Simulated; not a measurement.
Computed with an electronic-structure code, DFT PBE, scalar-relativistic, plane waves, PAW. All cells share a 420 eV cutoff and Γ-centred k meshes spaced at most about 0.3 Å⁻¹ (about 0.25 or finer for metals, 2π included). No spin polarisation.

These are static total energies at zero pressure.

Question: Which of these relaxed structures of Mg₃Te is the lowest in energy?
A. Space group Pm-3m (No. 221), cubic, a = 5.807 Å. Mg is surrounded by 2 Te at 2.90 Å and 8 Mg at 4.11 Å; Te is surrounded by 6 Mg at 2.90 Å.
B. Space group Fm-3m (No. 225), cubic, a = 7.410 Å. Around Mg on a site of symmetry -43m lie 4 Mg at 3.21 Å, 4 Te at 3.21 Å and 6 Mg at 3.70 Å; Mg on a site of symmetry m-3m is surrounded by 8 Mg at 3.21 Å and 6 Te at 3.70 Å; around Te lie 8 Mg at 3.21 Å and 6 Mg at 3.70 Å.

Answer: B. The other, A, lies 0.59 eV/atom higher. Forms: B BiF3 (D0_3) type, Fm-3m; A anti-ReO3 type, Pm-3m. Counting Mg atoms around Te (those within 1.25 times the shortest such distance or 1.15 times the sum of covalent radii, 1.27 where that leaves under three; a plus sign parts nearer from farther groups): B has Te 8+6; A has Te 6. Both come from invented guesses. The lowest form computed isn't among them: it has Mg and Te ordered on fcc sites, space group P4/mmm (No. 123), 24.6 Å³/atom and lies 127 meV/atom below the best shown.

Spin–orbit coupling, which can matter for Te, is left out. Cells relaxed within their symmetry can be saddle points. Some types were kept out of the candidates beforehand, so the set may lack a known form.
